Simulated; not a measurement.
Level of theory: DFT PBE, scalar-relativistic, plane waves, PAW. Settings: cutoff 420 eV, Γ-centred meshes spaced at most about 0.3 Å⁻¹, and about 0.25 Å⁻¹ or finer for metals (2π included), Gaussian smearing. Collinear spin in cells that started with moments and kept them past the coarse steps, no spin elsewhere.

These are static total energies at zero pressure.

Two forms of Ti₃WN₄ were relaxed alike.

A. (no spin)

```
Ti W N
1.0
    -2.13570    2.13570    4.26238
     2.13570   -2.13570    4.26238
     2.13570    2.13570   -4.26238
Ti W N
3 1 4
Direct
  0.75000 0.25000 0.50000
  0.25000 0.75000 0.50000
  0.00000 0.00000 0.00000
  0.50000 0.50000 0.00000
  0.50000 0.00000 0.50000
  0.00000 0.50000 0.50000
  0.24681 0.24681 0.00000
  0.75319 0.75319 0.00000
```

B. (site moments Ti 0.2 (×2), 0.3 μB)

```
Ti W N
1.0
     2.88324    0.00000    0.00000
    -1.44162    2.49696    0.00000
     0.00000    0.00000   11.04619
Ti W N
3 1 4
Direct
  0.33333 0.66667 0.74295
  0.33333 0.66667 0.25705
  0.33333 0.66667 0.50000
  0.33333 0.66667 0.00000
  0.00000 0.00000 0.62400
  0.00000 0.00000 0.87888
  0.00000 0.00000 0.12112
  0.00000 0.00000 0.37600
```

Question: Which would you expect to be lower, and how large is the difference?

Answer: A is lower, by 82 meV/atom. A has Ti and W ordered on rock salt sites, space group I4/mmm (No. 139), 9.7 Å³/atom and no gap on its mesh; B has Ti and W ordered on tungsten carbide sites, space group P-6m2 (No. 187), 9.9 Å³/atom and no gap. Their magnetic states differ too. In A, around Ti on a site of symmetry -4m2 lie 6 N at 2.13–2.14 Å, 4 W at 3.02 Å and 8 Ti at 3.02 Å; W is surrounded by 6 N at 2.14–2.16 Å and 12 Ti at 3.02 Å; N on a site of symmetry mmm is surrounded by 4 Ti at 2.13–2.14 Å and 2 W at 2.14 Å; 2 more sites not described. In B, Ti on a site of symmetry 3m has 6 N at 2.12–2.24 Å, 1 Ti at 2.68 Å, 1 W at 2.84 Å and 6 Ti at 2.88 Å; around W lie 6 N at 2.14 Å, 2 Ti at 2.84 Å and 6 W at 2.88 Å; N on its first site has 6 Ti at 2.12–2.16 Å; 2 more sites not described. Both come from invented guesses.

Spin–orbit coupling, which can matter for W, is left out. Another magnetic order may lie lower. Cells relaxed within their symmetry can be saddle points.

Timing: of two of the runs behind this (PBE cell relaxation; inputs of 8 atoms), the shorter took 3.3 min of wall time and the longer 7.4 min, on one thread of Arm Neoverse V1. Launch command: `dft run input.yaml --threads 1 --pin off --max-ram 2560MiB --backend cpu --events-out ev --progress --plain --runs-dir out`. The hosts were shared, and the program was a development build.
